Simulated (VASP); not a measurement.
Set up this calculation in VASP 6.6.1, as the native input.

```
Task                   : relaxation of cell and atoms
Functional             : PBE
Potentials or basis    : VASP PAW PBE potentials, release 64 (Ta_pv, N)
Cutoff                 : 600 eV
k mesh                 : 5 × 5 × 5
Occupations            : methfessel-paxton, width 0.2 eV
Spin                   : no spin polarisation
Further INCAR settings : ALGO = Normal; EDIFF = 1e-06; IBRION = 2; EDIFFG = -0.02; NSW = 40; ISIF = 3
```

The structure of Ta15N16 (a cell with a defect) lies in POSCAR:

```
Ta15N16
1.0
   -4.4000000000      4.4000000000      4.4000000000
    4.4000000000     -4.4000000000      4.4000000000
    4.4000000000      4.4000000000     -4.4000000000
Ta N
15 16
Direct
    0.0000000000      0.5000000000      0.5000000000
    0.0000000000      0.7500000000      0.2500000000
    0.2500000000      0.0000000000      0.7500000000
    0.0000000000      0.0000000000      0.0000000000
    0.2500000000      0.2500000000      0.5000000000
    0.2500000000      0.5000000000      0.2500000000
    0.5000000000      0.7500000000      0.7500000000
    0.2500000000      0.7500000000      0.0000000000
    0.5000000000      0.0000000000      0.5000000000
    0.5000000000      0.2500000000      0.2500000000
    0.7500000000      0.5000000000      0.7500000000
    0.5000000000      0.5000000000      0.0000000000
    0.7500000000      0.7500000000      0.5000000000
    0.7500000000      0.0000000000      0.2500000000
    0.7500000000      0.2500000000      0.0000000000
    0.5000000000      0.7500000000      0.2500000000
    0.5000000000      0.0000000000      0.0000000000
    0.5000000000      0.2500000000      0.7500000000
    0.7500000000      0.5000000000      0.2500000000
    0.5000000000      0.5000000000      0.5000000000
    0.7500000000      0.7500000000      0.0000000000
    0.7500000000      0.0000000000      0.7500000000
    0.0000000000      0.2500000000      0.2500000000
    0.7500000000      0.2500000000      0.5000000000
    0.0000000000      0.5000000000      0.0000000000
    0.0000000000      0.7500000000      0.7500000000
    0.2500000000      0.0000000000      0.2500000000
    0.0000000000      0.0000000000      0.5000000000
    0.2500000000      0.2500000000      0.0000000000
    0.2500000000      0.5000000000      0.7500000000
    0.2500000000      0.7500000000      0.5000000000
```

The cell was built by a generator and needn't be a form met in nature.

These files were run (other wordings do the same):

INCAR

```
SYSTEM = Ta15N16
PREC = Accurate ; ENCUT = 600
EDIFF = 1E-6 ; ISMEAR = 1
SIGMA = 0.2 ; LREAL = .False.
LASPH = .True. ; NELM = 60
ALGO = Normal ; ISIF = 3
LWAVE = .False. ; LCHARG = .False.
GGA = PE ; IBRION = 2
NSW = 40 ; EDIFFG = -0.02
KPAR = 8
```

KPOINTS

```
regular mesh
0
Gamma
  5 5 5
  0 0 0
```

Potentials or basis: VASP PAW PBE potentials, release 64 (Ta_pv, N).

The run is started by

```sh
$ cat potpaw_PBE.64/Ta_pv/POTCAR potpaw_PBE.64/N/POTCAR > POTCAR
$ mpirun -np 8 vasp_std > vasp.out
```

It gave:

The relaxed volume is 10.95 Å³/atom and the relaxed cell is a = 7.610 Å, b = 7.610 Å, c = 7.610 Å, α = 109.47°, β = 109.47°, γ = 109.47°. The space group after relaxing (to 0.05 Å) is Im-3m (No. 229) and the energy gained by relaxing is 22.0 meV/atom. The ionic steps are 9 and the pressure after relaxing is -0.1 GPa. The band gap on the k mesh is none (metal or under the smearing width).

It took 24 min on 8 MPI ranks on Intel(R) Xeon(R) Platinum 8488C (Sapphire Rapids), with other jobs on the host, peak memory 0.89 GiB a rank.
